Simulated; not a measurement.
## Two states of VF$_{2}$

```
V F
1.0
     4.96033    0.00000    0.00000
     0.00000    4.96033    0.00000
     0.00000    0.00000    3.26068
V F
2 4
Direct
  0.00000 0.00000 0.00000
  0.50000 0.50000 0.50000
  0.30400 0.30400 0.00000
  0.69600 0.69600 0.00000
  0.80400 0.19600 0.50000
  0.19600 0.80400 0.50000
```

The numbers come from plane-wave PAW DFT: r2SCAN, with U_eff = 5.37 eV on V d (all-electron-ortho-atomic projectors), 500 eV, 5×5×7 Γ-centred k points, gaussian occupations (width 0.036 eV). Nothing was relaxed.

State A: V1 up, V2 up (collinear spin). State B: V1 up, V2 down (collinear spin).

Problem. Compare the two self-consistent states.

Solution. State A is lower by 1.3 meV an atom at zero smearing.

```csv
state,free energy (meV/atom),largest moment in a small sphere (μB),net moment (μB/cell),gap on mesh (eV),pressure (GPa),largest force (eV/Å)
A,0.0,2.35,6.00,3.77,-1.9,0.02
B,1.3,2.35,0.00,4.79,-1.9,0.03
```

Origin: a known structure type with other elements, at an estimated volume, so it need not be a known compound. Caveats: an odd or shifted mesh can miss the band edges, so this level's true gap may be smaller.

Run times: of two timed runs behind this (inputs of 6 atoms), the shorter took 73 s of wall time and the longer 74 s, on one thread of Arm Neoverse V2. Launch command: `dft run input.yaml --threads 1 --pin off --max-ram 2560MiB --backend cpu --events-out ev --progress --plain --runs-dir out`. The hosts were shared with other jobs. The program was a development build.
